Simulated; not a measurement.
Level of theory: DFT PBE, scalar-relativistic, plane waves, PAW. Cutoff 420 eV, Γ-centred 6×6×6 mesh (8-atom cell), Gaussian smearing of 0.02 eV, no spin polarisation.

The zero of energy is the elements' standard structures at the same level; no fitted shifts are applied.

**Question.** Find a candidate tetragonal semiconductor with formula MgCd3Se4, with a gap near 1.0 eV, a formation energy near −0.79 eV/atom and a density near 4.85 g/cm³, in a cell of 8 atoms.

**Answer.** MgCd3Se4, space group I-42m (No. 121). Mg has 4 Se at 2.60 Å; around Cd on a site of symmetry -4 lie 4 Se at 2.68 Å; Cd on a site of symmetry -42m has 4 Se at 2.68 Å; Se has 1 Mg at 2.60 Å and 3 Cd at 2.68 Å.

```
CELL_PARAMETERS angstrom
-3.07236 3.07236 6.14275
3.07236 -3.07236 6.14275
3.07236 3.07236 -6.14275
ATOMIC_POSITIONS crystal
Mg 0.00000 0.00000 0.00000
Cd 0.25000 0.75000 0.50000
Cd 0.75000 0.25000 0.50000
Cd 0.50000 0.50000 0.00000
Se 0.87817 0.36647 0.00000
Se 0.36647 0.87817 0.00000
Se 0.12183 0.12183 0.48830
Se 0.63353 0.63353 0.51170
```

The volume per atom is 28.99 Å³. The density is 4.85 g/cm³ and the formation energy is −0.786 eV/atom. The gap on the 6×6×6 mesh of the 8-atom cell is 0.99 eV.

The structure comes from a proposed guess, relaxed at this level; another structure or a mixture of phases may lie lower. The answer needn't be unique; the calculation gave this one.

Kohn–Sham gaps at this level usually fall short of measured ones. The reference form of Se is held partly by dispersion forces, which this level lacks. A later test with randomly moved atoms came back to the same energy, though modes that don't fit the test's cell weren't probed.

Time and hardware: of two of the runs behind this (PBE cell relaxation; inputs of 8 atoms), the shorter took 58 s of wall time and the longer 4.3 min, on one thread of Arm Neoverse V1. Launch command: `dft run input.yaml --threads 1 --pin off --max-ram 2560MiB --backend cpu --events-out ev --progress --plain --runs-dir out`. The hosts were shared, so the times are rough. The program was a development build.
